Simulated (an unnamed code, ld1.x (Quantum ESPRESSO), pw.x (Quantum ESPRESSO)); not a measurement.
# From atom to crystal: RRKJ potential for P

phosphorus (P), norm-conserving RRKJ (Kleinman–Bylander form), made with ld1.x (Quantum ESPRESSO) 7.5 (PBEsol, scalar-relativistic). Core [Ne], reference 3s2 3p1 (charge +2). Waves: 3p (bound): rc 1.45 bohr; 3d channel at 0.1 Ry: rc 1.60 bohr; 3s (bound): rc 1.30 bohr. Local part: the s channel. Core correction: Bessel-smoothed model core inside 0.85 bohr. rho0 = 0.005.

Atomic tests: cutoffs needed: 40 Ry and 90 Ry (the cutoffs (Ry, on a coarse ladder) from which the occupation-weighted sum of valence levels, in a spherical-Bessel basis at the reference potential, stays within 10 and 1 mRy of its value at 400 Ry); ghost test: no extra level below or beside the all-electron valence levels (p, d, s, f tested) (spherical-Bessel basis up to 400 Ry, 20 bohr box); largest excitation error: +34 meV (all-electron minus pseudo) for 3s2 3p3.3, out of 7 test configurations.

Crystal test: sc P in pw.x 7.5, no spin, 13³ k-points, Fermi–Dirac smearing 0.01 Ry, cutoffs 110/440 Ry. The reference is all-electron LAPW (unnamed code) with the same functional, mesh and smearing; V0 and B0 come from Birch–Murnaghan fits to the pressures at five volumes. Errors are pseudo minus all-electron; Δ is the rms difference of the E(V) curves that follow from these fits, minima aligned, over ±6 % about the mean V0. Mesh and smearing are coarse, so the numbers serve the comparison and aren't converged zero-temperature values; the lattice is a test structure that the element need not adopt.

| V (Å³/atom) | P all-electron (GPa) | P pseudo (GPa) |
| --- | --- | --- |
| 13.496 | 7.35 | 6.55 |
| 13.851 | 3.64 | 2.84 |
| 14.206 | 0.21 | -0.56 |
| 14.561 | -2.83 | -3.55 |
| 14.916 | -5.44 | -6.09 |

All-electron: a0 = 2.423 Å (V0 = 14.23 Å³/atom), B0 = 126.4 GPa.

Pseudopotential: mean pressure error (GPa): -0.75; a0 (Å): 2.418; a0 error (%): -0.20; B0 error (%): +1.1; Δ (meV/atom): 2.3.

Task: At the middle volume, how do free energy and pressure move when the wave cutoff is lowered (ecutrho kept at four times it)?

Result:

```json
{"cutoff (Ry)": "50", "shift of F (meV/atom)": "+24.5", "shift of P (GPa)": "-0.57"}
{"cutoff (Ry)": "66", "shift of F (meV/atom)": "+18.2", "shift of P (GPa)": "-0.21"}
{"cutoff (Ry)": "88", "shift of F (meV/atom)": "+3.6", "shift of P (GPa)": "-0.34"}
```

The run at the middle volume (84 k-points, 7 iterations) took about 8.8 s on one core of a shared host (Neoverse-V1, 64 threads, 495 GiB, load 16).
